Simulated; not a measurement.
The calculation used DFT PBE, scalar-relativistic, plane waves, PAW. Several structures of CuRh₅ from a search were relaxed, and the powder pattern of one of them was computed from 10° to 70° in 2θ (λ = 1.5406 Å).

Cu Kα1 powder pattern (kinematic, no thermal factors).
2θ (°) (relative intensity): 13.55 (2), 38.32 (25), 41.47 (26), 43.79 (100), 57.73 (14), 69.28 (16)

Problem. Which structure gives it?
A.

Space group P-3m1 (No. 164). a = 2.701 Å, b = 2.701 Å, c = 13.095 Å, α = 90.00°, β = 90.00°, γ = 120.00°
| atom | site | symmetry | x | y | z |
| --- | --- | --- | --- | --- | --- |
| Cu | 1a | -3m. | 0.0000 | 0.0000 | 0.0000 |
| Rh | 2d | 3m. | 0.6667 | 0.3333 | 0.8367 |
| Rh | 2d | 3m. | 0.3333 | 0.6667 | 0.6690 |
| Rh | 1b | -3m. | 0.0000 | 0.0000 | 0.5000 |

B.

Space group P4/mmm (No. 123). a = 2.712 Å, b = 2.712 Å, c = 11.229 Å, α = 90.00°, β = 90.00°, γ = 90.00°
```json
{"atom": "Cu", "site": "1a", "symmetry": "4/mmm", "x": "0.0000", "y": "0.0000", "z": "0.0000"}
{"atom": "Rh", "site": "2h", "symmetry": "4mm", "x": "0.5000", "y": "0.5000", "z": "0.8373"}
{"atom": "Rh", "site": "2g", "symmetry": "4mm", "x": "0.0000", "y": "0.0000", "z": "0.6711"}
{"atom": "Rh", "site": "1d", "symmetry": "4/mmm", "x": "0.5000", "y": "0.5000", "z": "0.5000"}
```

C.

Space group P-6m2 (No. 187). a = 2.710 Å, b = 2.710 Å, c = 13.055 Å, α = 90.00°, β = 90.00°, γ = 120.00°
```csv
atom,site,symmetry,x,y,z
Cu,1f,-6m2,0.6667,0.3333,0.5000
Rh,2i,3m.,0.6667,0.3333,0.8312
Rh,1a,-6m2,0.0000,0.0000,0.0000
Rh,2g,3m.,0.0000,0.0000,0.3360
```

Solution. C. Its strongest line, at 2θ = 43.79°, has d = λ/(2 sin θ) = 2.066 Å and is the (1 0 3) reflection of the conventional P-6m2 cell with a = 2.710 Å, c = 13.055 Å. The others have their strongest lines at 40.9° (P-3m1); 41.1° (P4/mmm). In energy it lies 34 meV/atom above the lowest of those shown.

These are computed cells and needn't be stable.

Timing: 3 of the runs behind this (PBE cell relaxation; inputs of 6 atoms) took 3.5 to 4.7 min of wall time each, on one thread of Intel Xeon at 2.5 GHz (Skylake/Cascade Lake). Launch command: `dft run input.yaml --threads 1 --pin off --max-ram 2560MiB --backend cpu --events-out ev --progress --plain --runs-dir out`. The hosts were shared, and the program was a development build.
